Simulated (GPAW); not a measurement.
Crystal: DyS.

```xyz
2
Lattice="3.3099 0.0000 0.0000 0.0000 3.3099 0.0000 0.0000 0.0000 3.3099" Properties=species:S:1:pos:R:3 pbc="T T T"
Dy    0.0000    0.0000    0.0000
S     1.6550    1.6550    1.6550
```

The cell comes from a database or a generator and needn't be the stable form of this composition.

| Quantity | Value |
| --- | --- |
| Program | GPAW 26.7.0 |
| Task | relaxation of cell and atoms |
| Functional | PBE |
| Dispersion | D3(BJ) |
| Potentials or basis | GPAW PAW data sets (gpaw-data 1.2.1) |
| Cutoff | 800 eV |
| Basis | pw |
| k mesh | 6 × 6 × 6 |
| Occupations | fermi-dirac, width 0.05 eV |
| Spin | collinear spin, ferromagnetic start |
| Starting moments | [5.0, 0.0] μB |

At the start: pressure 6.5 GPa; volume 18.13 Å³/atom.

Question: Where does the relaxation end?

Answer: Over 4 steps the energy falls by 23.8 meV/atom and the volume is 19.43 Å³/atom (+7.1 %); space group Pm-3m (No. 221, to 0.05 Å); moment 4.45 μB per cell.

The path:
```tsv
step	energy change (eV)	largest force (eV/Å)	pressure (GPa)	volume (Å³)
1	0.0000	0.0000	6.54	36.26
2	-0.0202	0.0000	4.87	36.84
3	-0.0476	0.0000	0.33	38.71
4	-0.0477	0.0000	0.02	38.85
```

Final structure:
```yaml
crystal:
  lattice:
    - [3.38695, 0.00000, 0.00000]
    - [0.00000, 3.38695, 0.00000]
    - [0.00000, 0.00000, 3.38695]
  atoms:
    - { symbol: Dy, position: [0.00000, 0.00000, 0.00000] }
    - { symbol: S, position: [0.50000, 0.50000, 0.50000] }
```

Caveat: one-centre terms of the f shell are cut off; the magnetic or orbital state may not be the lowest; each step starts from the last one's moments, so a moment once lost doesn't come back; the real-space grid changes only in steps as the cell moves; without U or exact exchange the f levels are misplaced, which can close gaps and shift moments and volumes; pairwise dispersion overbinds metals, which lowers pressure and volume.

Run time: the PBE+D3(BJ) cell relaxation behind this (2 atoms in its input) took 3.4 min of wall time on one thread of Arm Neoverse V2. The host was shared, so the time is rough.
